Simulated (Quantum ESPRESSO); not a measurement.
**AlN (F-43m): phonons by linear response**

How does AlN (F-43m) vibrate, and is this structure a minimum?

Main program and level: Quantum ESPRESSO 7.5; DFT PBE, scalar-relativistic, plane waves, PseudoDojo norm-conserving pseudopotentials.

This is a report of a sequence of runs, with most program output left out.

### 1. Starting point

It takes space group F-43m (No. 216, cubic). The conventional cell has a = 4.368 Å, b = 4.368 Å, c = 4.368 Å, α = 90.00°, β = 90.00°, γ = 90.00°. Nearest to Al lie 4 N at 1.89 Å. Nearest to N lie 4 Al at 1.89 Å. Farther neighbours and most contacts between anions are not listed.

Coordinates:

```
Al N
1.0
    -2.18399    0.00000    2.18399
     0.00000    2.18399    2.18399
    -2.18399    2.18399    0.00000
Al N
1 1
Direct
  0.00000 0.00000 0.00000
  0.75000 0.75000 0.75000
```

### 2. A first look

A cheap run with smearing and empty bands tells whether the crystal has a gap, which decides between fixed occupations and smearing later on.

probe.in reads:

```
&control
   calculation = 'scf'
   prefix = 'x'
   outdir = './tmp'
   pseudo_dir = './pseudo'
   tprnfor = .true.
   tstress = .true.
   verbosity = 'high'
/
&system
   ibrav = 2
   celldm(1) = 8.25429937
   nat = 2
   ntyp = 2
   ecutwfc = 92.0
   occupations = 'smearing'
   smearing = 'gaussian'
   degauss = 0.01
/
&electrons
   conv_thr = 1.0d-07
   mixing_beta = 0.7
   electron_maxstep = 100
/
ATOMIC_SPECIES
 Al     26.9815  Al.upf
 N      14.0070  N.upf
ATOMIC_POSITIONS crystal
 Al     0.000000000   0.000000000   0.000000000
 N      0.750000000   0.750000000   0.750000000
K_POINTS automatic
 8 8 8 0 0 0
```

Started as:

```console
$ OMP_NUM_THREADS=1 mpirun -n 4 pw.x -nk 4 -in probe.in > probe.out
```

Wall time 3.1 s (4 MPI ranks of Arm Neoverse V1, shared host).

Numbers from this step:

```yaml
volume_per_atom: 10.42 Å³
pressure: 4.509 GPa
gap_on_the_k_mesh: 3.325 eV
```

A gap of 3.3 eV opens on this mesh, so the crystal is taken as an insulator; the start stands at 4.5 GPa.

### 3. Relaxing the cell and atoms

The relaxation runs at a cutoff a fifth above that of the response, since stress converges more slowly with the basis than frequencies do. Forces and stress are brought to rest with tight thresholds.

relax.in reads:

```
&control
   calculation = 'vc-relax'
   prefix = 'x'
   outdir = './tmp'
   pseudo_dir = './pseudo'
   tprnfor = .true.
   tstress = .true.
   forc_conv_thr = 2.0d-05
   etot_conv_thr = 1.0d-07
   nstep = 40
/
&system
   ibrav = 2
   celldm(1) = 8.25429937
   nat = 2
   ntyp = 2
   ecutwfc = 110
   occupations = 'fixed'
   nbnd = 6
/
&electrons
   conv_thr = 1.0d-11
   mixing_beta = 0.7
   electron_maxstep = 100
/
&ions
/
&cell
   press_conv_thr = 0.2
/
ATOMIC_SPECIES
 Al     26.9815  Al.upf
 N      14.0070  N.upf
ATOMIC_POSITIONS crystal
 Al     0.000000000   0.000000000   0.000000000
 N      0.750000000   0.750000000   0.750000000
K_POINTS automatic
 10 10 10 0 0 0
```

Started as:

```console
$ OMP_NUM_THREADS=1 mpirun -n 4 pw.x -nk 4 -in relax.in > relax.out
```

Wall time 21 s (4 MPI ranks).

Step by step:

```
step  energy less that of the first step (eV)  largest force (eV/Å)  pressure (GPa)  volume (Å³)
   1                                   0.0000                0.0000            4.46        20.83
   2                                  -0.0064                0.0000           -0.10        21.31
   3                                  -0.0064                0.0000            0.00        21.30
   4                                  -0.0064                0.0000            0.00        21.30
   5                                  -0.0064                0.0000            0.00        21.30
```

```
conventional cell, symmetrised  before  after  change
                         a (Å)   4.368  4.400  +0.7 %
                         b (Å)   4.368  4.400  +0.7 %
                         c (Å)   4.368  4.400  +0.7 %
              volume (Å³/atom)   10.42  10.65  +2.2 %
```

The relaxed structure:

```xyz
2
Lattice="-2.2002 0.0000 2.2002 0.0000 2.2002 2.2002 -2.2002 2.2002 0.0000" Properties=species:S:1:pos:R:3 pbc="T T T"
Al    0.0000    0.0000    0.0000
N    -3.3003    3.3003    3.3003
```

The last row of the table of steps is pw.x's closing run on a basis chosen anew for the final cell, so its energy can jump.

This step gave:

| Quantity | Value |
| --- | --- |
| volume per atom | 10.65 Å³ |
| pressure | 0.001 GPa |
| gap on the k-mesh | 3.312 eV |

The volume changes by +2.2 % from the cell with which this run began.

### 4. Self-consistent run for the response

The response is built on this ground state, so it is converged far tighter than an energy would need. With a gap, occupations are fixed, which also allows the response to an electric field.

scf.in reads:

```
&control
   calculation = 'scf'
   prefix = 'x'
   outdir = './tmp'
   pseudo_dir = './pseudo'
   tprnfor = .true.
   tstress = .true.
/
&system
   ibrav = 2
   celldm(1) = 8.31544116
   nat = 2
   ntyp = 2
   ecutwfc = 92.0
   occupations = 'fixed'
   nbnd = 6
/
&electrons
   conv_thr = 1.0d-12
   mixing_beta = 0.7
   electron_maxstep = 100
/
ATOMIC_SPECIES
 Al     26.9815  Al.upf
 N      14.0070  N.upf
ATOMIC_POSITIONS crystal
 Al     0.000000000   0.000000000   0.000000000
 N      0.750000000   0.750000000   0.750000000
K_POINTS automatic
 12 12 12 0 0 0
```

Started as:

```console
$ OMP_NUM_THREADS=1 mpirun -n 4 pw.x -nk 4 -in scf.in > scf.out
```

Run time: 7.6 s. Hardware: 4 MPI ranks.

Numbers from this step:

```yaml
pressure: 0.018 GPa
```

The cell stands at 0.018 GPa, close enough for phonons.

### 5. Linear response on the mesh

Linear response treats each wavevector in the unit cell, with no supercell; the 4×4×4 mesh fixes the range of the force constants to be had.

ph.in reads:

```
phonons
&inputph
   prefix = 'x'
   outdir = './tmp'
   fildyn = 'x.dyn'
   tr2_ph = 1.0d-18
   epsil = .true.
   ldisp = .true.
   nq1 = 4
   nq2 = 4
   nq3 = 4
/
```

Started as:

```console
$ OMP_NUM_THREADS=1 mpirun -n 4 ph.x -nk 4 -in ph.in > ph.out
```

Wall time 48 min (4 MPI ranks).

Read from the output:

| Item | Value |
| --- | --- |
| miss of the charge sum rule | 1.60e-4 e |
| largest acoustic frequency at the zone centre before the sum rule | -1.72 cm⁻¹ |
| highest optical zone-centre mode (no LO-TO term) | 642.6 cm⁻¹ |
| lowest optical zone-centre mode | 642.6 cm⁻¹ |
| mean high-frequency dielectric constant | 4.582 |
| largest Born charge in size (third of the trace) | 2.526 e |
| lowest mode on the q mesh (acoustic ones at the zone centre apart) | 163.5 cm⁻¹ |

Frequencies (cm⁻¹) at each irreducible wavevector; negative means imaginary. Frequencies by wavevector:

```
  q (fractions)  star  mode 1  mode 2  mode 3  mode 4  mode 5  mode 6
          0 0 0     1   -1.72   -1.72   -1.72   642.6   642.6   642.6
       0 0 0.25     8   163.5   163.5   359.8   638.6   638.6   817.3
       0 0 -0.5     4   226.4   226.4   565.2   633.3   633.3   713.1
    0 0.25 0.25     6   244.3   244.3   342.8   647.3   647.3   818.8
    0 0.25 -0.5    24   291.8   356.8   496.5   640.6   661.1   723.8
   0 0.25 -0.25    12   239.4   354.5   446.9   631.2     667   748.3
    0 -0.5 -0.5     3   333.7   333.7   574.4   647.7   647.7   698.2
0.25 -0.5 -0.25     6   365.2   410.2     497   640.2   652.6   705.5
```

Born charge (rows field, columns displacement), before the sum rule (e), principal values of the symmetric part by kind of site:

```
atom  atoms with these values    low  middle   high   mean
 Al1                        1   2.53    2.53   2.53   2.53
  N2                        1  -2.53   -2.53  -2.53  -2.53
```

In full for N2:

```
-2.53  0.00  0.00
 0.00 -2.53  0.00
 0.00  0.00 -2.53
```

High-frequency dielectric tensor:

```
4.58 0.00 0.00
0.00 4.58 0.00
0.00 0.00 4.58
```

The acoustic modes at Γ come out as far as 1.7 cm⁻¹ from zero, where they should vanish, a small numerical error; the Born charges miss their sum rule by 1.6e-4 e, which is good.

### 6. Force constants in real space

The dynamical matrices of the mesh are Fourier-transformed to force constants in real space, after the long-range dipole part is taken out.

q2r.in reads:

```
&input
   fildyn = 'x.dyn'
   zasr = 'crystal'
   flfrc = 'x.fc'
/
```

Started as:

```console
$ q2r.x < q2r.in > q2r.out
```

Elapsed: 0.49 s, on 1 thread.

### 7. Dispersion

From the force constants any wavevector is cheap; points of the mesh come back as solved, but for the sum rule and, in polar crystals, the LO-TO term at Γ; the rest is interpolation.

matdyn.in reads:

```
&input
   asr = 'crystal'
   flfrc = 'x.fc'
   flfrq = 'x.freq'
   flvec = 'x.modes'
   q_in_band_form = .true.
   q_in_cryst_coord = .true.
/
8
  0.0000000   0.0000000   0.0000000  12  ! GAMMA
  0.0000000   0.5000000   0.5000000  12  ! X
 -0.0000000   0.6250000   0.3750000   1  ! U
 -0.3750000   0.3750000  -0.0000000  12  ! K
  0.0000000   0.0000000   0.0000000  12  ! GAMMA
 -0.0000000   0.5000000  -0.0000000  12  ! L
 -0.2500000   0.5000000   0.2500000  12  ! W
  0.0000000   0.5000000   0.5000000   1  ! X
```

Started as:

```console
$ matdyn.x -in matdyn.in > matdyn.out
```

Wall time 0.49 s (1 thread).

Read from the output:

- lowest frequency on the path: 0 cm⁻¹

Matdyn.x, sum rule crystal. Phonon branches along the path, in cm⁻¹:

```
    point  branch 1  branch 2  branch 3  branch 4  branch 5  branch 6
        Γ         0         0         0       643       643       873
  halfway       244       244       343       647       647       819
        X       334       334       574       648       648       698
  halfway       328       361       558       645       649       701
        U       312       408       518       639       652       709
jump to K       312       408       518       639       652       709
  halfway       184       283       376       635       658       792
        Γ         0         0         0       643       643       873
  halfway       164       164       360       639       639       817
        L       226       226       565       633       633       713
  halfway       286       346       519       637       658       712
        W       365       410       497       640       653       706
  halfway       349       365       543       644       650       702
        X       334       334       574       648       648       698
```

All branches are real along the path.

### 8. Density of states

Sums over the zone need many more wavevectors than were solved, so the interpolation is sampled on a dense mesh.

matdyn.in reads:

```
&input
   asr = 'crystal'
   flfrc = 'x.fc'
   dos = .true.
   fldos = 'x.dos'
   nk1 = 18
   nk2 = 18
   nk3 = 18
   deltaE = 1.0
/
```

Started as:

```console
$ matdyn.x -in matdyn.in > matdyn.out
```

It took 12 s on 1 thread.

Read from the output:

```
share of modes beyond 3i cm⁻¹ on the dense interpolated mesh : 0
zero-point energy per atom                                   : 95.3 meV
heat capacity at 300 K                                       : 15.40 J/(mol atoms K)
vibrational entropy at 300 K                                 : 10.49 J/(mol atoms K)
```

The phonon density of states has structure finer than the step of the table below, so its rows give means over 25 cm⁻¹, whole bins alone (the curve runs from 0 to 870 cm⁻¹). Peaks (cm⁻¹: height): total 330.0: 0.0138, 500.0: 0.0148, 645.0: 0.0809, 715.0: 0.0297; Al 330.0: 0.0110, 500.0: 0.0135, 640.0: 0.0208, 715.0: 0.00265; N 645.0: 0.0613, 715.0: 0.0271.

Tetrahedra. The phonon density of states by wavenumber; means over each step; values in 1/cm⁻¹/cell:

```
wavenumber (cm⁻¹)    total       Al        N
               25   2.3e-5   1.5e-5   6.5e-6
               50   1.7e-4   1.1e-4   5.4e-5
               75   4.1e-4   2.8e-4   1.4e-4
              100   7.9e-4   5.3e-4   2.6e-4
              125  0.00127   8.5e-4   4.1e-4
              150  0.00192  0.00131   6.1e-4
              175  0.00283  0.00195   8.8e-4
              200  0.00425  0.00297  0.00128
              225  0.00738  0.00524  0.00213
              250  0.00961  0.00697  0.00264
              275   0.0105  0.00783  0.00269
              300   0.0117  0.00899  0.00274
              325   0.0130   0.0103  0.00272
              350  0.00943  0.00760  0.00183
              375  0.00753  0.00611  0.00142
              400  0.00727  0.00596  0.00130
              425  0.00270  0.00201   6.9e-4
              450  0.00344  0.00264   8.1e-4
              475  0.00551  0.00451   1.0e-3
              500   0.0120   0.0109  0.00112
              525  0.00597  0.00551   4.5e-4
              550  0.00214  0.00203   1.1e-4
              575   1.2e-4   1.2e-4   3.0e-6
              600        0        0        0
              625   0.0140  0.00382   0.0102
              650   0.0622   0.0139   0.0484
              675  0.00362   6.5e-4  0.00297
              700  0.00665   5.9e-4  0.00606
              725   0.0148  0.00165   0.0131
              750  0.00628  0.00120  0.00508
              775  0.00452  0.00112  0.00340
              800  0.00346   9.9e-4  0.00247
              825  0.00252   7.9e-4  0.00174
              850  0.00150   4.9e-4  0.00100
```

Harmonic thermodynamic functions per atom, summed over the density of states scaled to three modes an atom; melting is ignored. Thermodynamic functions:

```
T (K)  F_vib (meV/atom)  S (J/mol-atom/K)  C_V (J/mol-atom/K)
    0              95.3                 0                   0
   50             95.28             0.125                0.43
  100             95.01             1.105               2.994
  200             91.85              5.33                  10
  300             83.66             10.49                15.4
  400              70.2              15.4               18.65
  500             51.91             19.79               20.57
  600             29.36             23.66               21.76
  700              3.03             27.07               22.54
  800            -26.63             30.12               23.07
  900            -59.29             32.86               23.44
 1000            -94.65             35.34               23.71
```

At 300 K the heat capacity has reached 62 % of the Dulong-Petit value.

### 9. Zone-centre analysis

A rigid shift of the crystal must cost nothing, but grids and finite bases break this; the acoustic sum rule is imposed before the matrix is diagonalised again. With Born charges the intensities follow, and the static dielectric tensor.

dynmat.in reads:

```
&input
   fildyn = 'x.dyn1'
   asr = 'simple'
   fileig = 'dynmat.eig'
   lperm = .true.
/
```

Started as:

```console
$ dynmat.x -in dynmat.in > dynmat.out
```

Wall time 0.47 s (1 thread).

This step gave:

```
mean static dielectric constant : 8.455
```

Unit eigenvectors of the mass-weighted matrix after the sum rule; no LO-TO term. The modes at Γ (shares of kinetic energy by element, %):

```
mode  frequency (cm⁻¹)  symmetry  Al %  N %
   1               0.0  acoustic    66   34
   2               0.0  acoustic    66   34
   3               0.0  acoustic    66   34
   4             642.6        T2    34   66
   5             642.6        T2    34   66
   6             642.6        T2    34   66
```

Displacements in mode 5 (642.6 cm⁻¹), the largest set to 1:
```
Al1  0.00  0.00 -0.52
N2   0.00  0.00  1.00
```

Degenerate modes summed, no LO-TO term. Lines of the infrared spectrum (strongest = 100):

```
position (cm⁻¹)  lines merged  label  IR intensity, relative
            643             3     T2                     100
```

Static dielectric tensor (ions relaxed, fixed cell):

```
8.45 0.00 0.00
0.00 8.45 0.00
0.00 0.00 8.45
```

The rule moves no optical mode by more than 0.1 cm⁻¹.

### 10. Check by a frozen phonon

The atoms are moved along one mode, by 0.015 Å at most in any Cartesian component, and the restoring forces give its frequency without the response code: a check of the response kernel of this functional.

frozen.in reads:

```
&control
   calculation = 'scf'
   prefix = 'x'
   outdir = './tmp'
   pseudo_dir = './pseudo'
   tprnfor = .true.
/
&system
   ibrav = 2
   celldm(1) = 8.31544116
   nat = 2
   ntyp = 2
   ecutwfc = 92.0
   occupations = 'fixed'
   nbnd = 6
/
&electrons
   conv_thr = 1.0d-11
   mixing_beta = 0.7
   electron_maxstep = 100
/
ATOMIC_SPECIES
 Al     26.9815  Al.upf
 N      14.0070  N.upf
ATOMIC_POSITIONS crystal
 Al     0.001769790  -0.001769790  -0.001769790
 N      0.746591174   0.753408826   0.753408826
K_POINTS automatic
 12 12 12 0 0 0
```

Started as:

```console
$ OMP_NUM_THREADS=1 mpirun -n 4 pw.x -nk 4 -in frozen.in > frozen.out
```

It took 24 s on 4 MPI ranks.

Numbers from this step:

| Quantity | Value |
| --- | --- |
| gap on the k-mesh | 3.253 eV |
| frequency from the forces | 642.4 cm⁻¹ |
| frequency from linear response | 642.6 cm⁻¹ |

The forces give 642.4 cm⁻¹ against 642.6 cm⁻¹ from linear response after the sum rule.

### 11. Sum rules set otherwise: a sum rule for molecules or wires on a crystal

This rule also removes rotations, which suits wires and not a crystal; it is tried to see the harm.

dynmat.in reads:

```
&input
   fildyn = 'x.dyn1'
   asr = 'one-dim'
   fileig = 'dynmat.eig'
   lperm = .true.
/
```

Started as:

```console
$ dynmat.x -in dynmat.in > dynmat.out
```

It took 0.47 s on 1 thread.

The run ended normally, but on settings that are not sound.

The fault: a sum rule for molecules or wires on a crystal; 1 optical mode is projected out to zero frequency, as if it were a rotation, and the static dielectric tensor is spoilt.

For a crystal the rule has to be 'simple' or 'crystal'.

Zone-centre frequencies as printed; negative means imaginary. Modes:

```
mode  frequency (cm⁻¹)
   1                 0
   2                 0
   3                 0
   4                 0
   5             642.6
   6             642.6
```

### 12. The LO-TO splitting (1 0 0)

A longitudinal polar mode sets up a macroscopic field that stiffens it; the term hangs on the direction from which q goes to zero.

dynmat.in reads:

```
&input
   fildyn = 'x.dyn1'
   asr = 'simple'
   fileig = 'dynmat.eig'
   q(1) = 1.0
   q(2) = 0.0
   q(3) = 0.0
/
```

Started as:

```console
$ dynmat.x -in dynmat.in > dynmat.out
```

The job ended after 0.47 s (1 thread).

Numbers from this step:

```yaml
highest_mode_moved_by_the_lo_to_term: 872.9 cm⁻¹
```

Zone-centre frequencies as printed; negative means imaginary. Modes:

```
mode  frequency (cm⁻¹)
   1                 0
   2                 0
   3                 0
   4             642.6
   5             642.6
   6             872.9
```

The field moves one mode, from 643 to 873 cm⁻¹; the others stay.

### 13. The dispersion under another sum rule (asr simple)

The sum rule corrects the force constants themselves, so it can shift branches at any wavevector, low ones most.

matdyn.in reads:

```
&input
   asr = 'simple'
   flfrc = 'x.fc'
   flfrq = 'x.freq'
   flvec = 'x.modes'
   q_in_band_form = .true.
   q_in_cryst_coord = .true.
/
8
  0.0000000   0.0000000   0.0000000   8  ! GAMMA
  0.0000000   0.5000000   0.5000000   8  ! X
 -0.0000000   0.6250000   0.3750000   1  ! U
 -0.3750000   0.3750000  -0.0000000   8  ! K
  0.0000000   0.0000000   0.0000000   8  ! GAMMA
 -0.0000000   0.5000000  -0.0000000   8  ! L
 -0.2500000   0.5000000   0.2500000   8  ! W
  0.0000000   0.5000000   0.5000000   1  ! X
```

Started as:

```console
$ matdyn.x -in matdyn.in > matdyn.out
```

It took 0.48 s on 1 thread.

At the labelled points the branches move by no more than 0.2 cm⁻¹.

### 14. A changed mass

Force constants don't depend on the masses, so an isotope effect costs no new response.

matdyn.in reads:

```
&input
   asr = 'crystal'
   flfrc = 'x.fc'
   flfrq = 'x.freq'
   flvec = 'x.modes'
   q_in_band_form = .true.
   q_in_cryst_coord = .true.
   amass(1) = 26.982
   amass(2) = 28.014
/
8
  0.0000000   0.0000000   0.0000000   8  ! GAMMA
  0.0000000   0.5000000   0.5000000   8  ! X
 -0.0000000   0.6250000   0.3750000   1  ! U
 -0.3750000   0.3750000  -0.0000000   8  ! K
  0.0000000   0.0000000   0.0000000   8  ! GAMMA
 -0.0000000   0.5000000  -0.0000000   8  ! L
 -0.2500000   0.5000000   0.2500000   8  ! W
  0.0000000   0.5000000   0.5000000   1  ! X
```

Started as:

```console
$ matdyn.x -in matdyn.in > matdyn.out
```

It took 0.49 s on 1 thread.

[end of part 1 of 2]

[Host names and launcher messages were left out of these logs when they were recorded.]

[Logs are printed without paths, hosts, clocks, repeated set-up lines and the standing remarks that a program may print on its own settings, such as how far it seeks lower states.]

[Hosts, paths, dates, database ids (printed as entryN), source tags and the programs' standing remarks are cut or masked in the printed files.]
